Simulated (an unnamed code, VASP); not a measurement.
Two plane-wave programs on Sn2Se3

The input INCAR:

```
PREC = Accurate
ENCUT = 520
EDIFF = 1E-6
ISMEAR = -1
SIGMA = 0.1
LREAL = False
LASPH = True
NELM = 80
ALGO = Fast
ISIF = 2
LWAVE = False
LCHARG = False
GGA = PE
NBANDS = 57
```

KPOINTS

```
Automatic mesh
0
Gamma
  6 6 6
```

Contents of POSCAR:

```
Sn2Se3
1.0
    3.4314590000      5.9434580000      0.0000000000
   -3.4314590000      5.9434580000      0.0000000000
   -3.4314590000      1.9811490000      6.4340570000
Sn Se
4 6
Direct
    0.5000000000      0.0000000000      0.5000000000
    0.0000000000      0.0000000000      0.0000000000
    0.3333000000      0.3334000000      0.9999000000
    0.6667000000      0.6666000000      0.0001000000
    0.5833000000      0.1667000000      0.7500000000
    0.2500000000      0.8333000000      0.7500000000
    0.9167000000      0.5000000000      0.7500000000
    0.4167000000      0.8333000000      0.2500000000
    0.7500000000      0.1667000000      0.2500000000
    0.0833000000      0.5000000000      0.2500000000
```

Input for the unnamed code:

```yaml
crystal:
  lattice:
    - [3.431459, 5.943458, 0.0]
    - [-3.431459, 5.943458, 0.0]
    - [-3.431459, 1.981149, 6.434057]
  atoms:
    - { symbol: Sn, position: [0.5, 0.0, 0.5] }
    - { symbol: Sn, position: [0.0, 0.0, 0.0] }
    - { symbol: Sn, position: [0.3333, 0.3334, 0.9999] }
    - { symbol: Sn, position: [0.6667, 0.6666, 0.0001] }
    - { symbol: Se, position: [0.5833, 0.1667, 0.75] }
    - { symbol: Se, position: [0.25, 0.8333, 0.75] }
    - { symbol: Se, position: [0.9167, 0.5, 0.75] }
    - { symbol: Se, position: [0.4167, 0.8333, 0.25] }
    - { symbol: Se, position: [0.75, 0.1667, 0.25] }
    - { symbol: Se, position: [0.0833, 0.5, 0.25] }
  symmetry: { tolerance: 0.0003 }
kpoints:
  mp_grid: { grid: [6, 6, 6], shift: [0, 0, 0] }
magnetization:
  spin_polarized: false
scf:
  occupations: { method: fermi_dirac }
  lower_state_search: "off"
  max_iter: 200
hamiltonian:
  pseudopotentials: { kind: paw }
  xc: pbe
basis:
  ecutwfc: 420
  fft_grid_basis: typed
output:
  forces: true
  stress: true
  eigenvalues: true
  bader: true
  populations: true
  elf: true
  write_potential: true
  volumetric_format: npy
  dos:
    e_range: [-12, 8]
    de: 0.05
    projected: { site_lists: { Se: [Se], Sn: [Sn] } }
checkpoint:
  read: saved_state
```

The cell was built by a generator and needn't be a form met in nature.

Alike in both runs: task single point; functional PBE; k mesh 6 × 6 × 6; no spin polarisation.

|  | VASP | unnamed code |
| --- | --- | --- |
| version | VASP 6.6.1 | unnamed code |
| potentials or method | VASP PAW PBE potentials, release 64 (Sn_d, Se) | PAW plane waves |
| plane-wave cutoff (eV) | 520 | 420 |
| occupations | fermi-dirac, width 0.1 eV | fermi-dirac |
| valence electrons in the cell | 92 | 152 |

|  | VASP | unnamed code | unnamed code less VASP |
| --- | --- | --- | --- |
| pressure (GPa) | 5.3 | 5.2 | -0.04 |
| largest component of the traceless stress (GPa) | 3.24 | 3.24 | +0.003 |
| rms of the force components (eV/Å) | 0.234 | 0.232 | -0.0022 |

Atom by atom the forces differ by 0.003 eV/Å (rms over components). The two sets of potentials don't hold the same shells in valence. The unnamed code warned: «structure_snapped_to_symmetry».
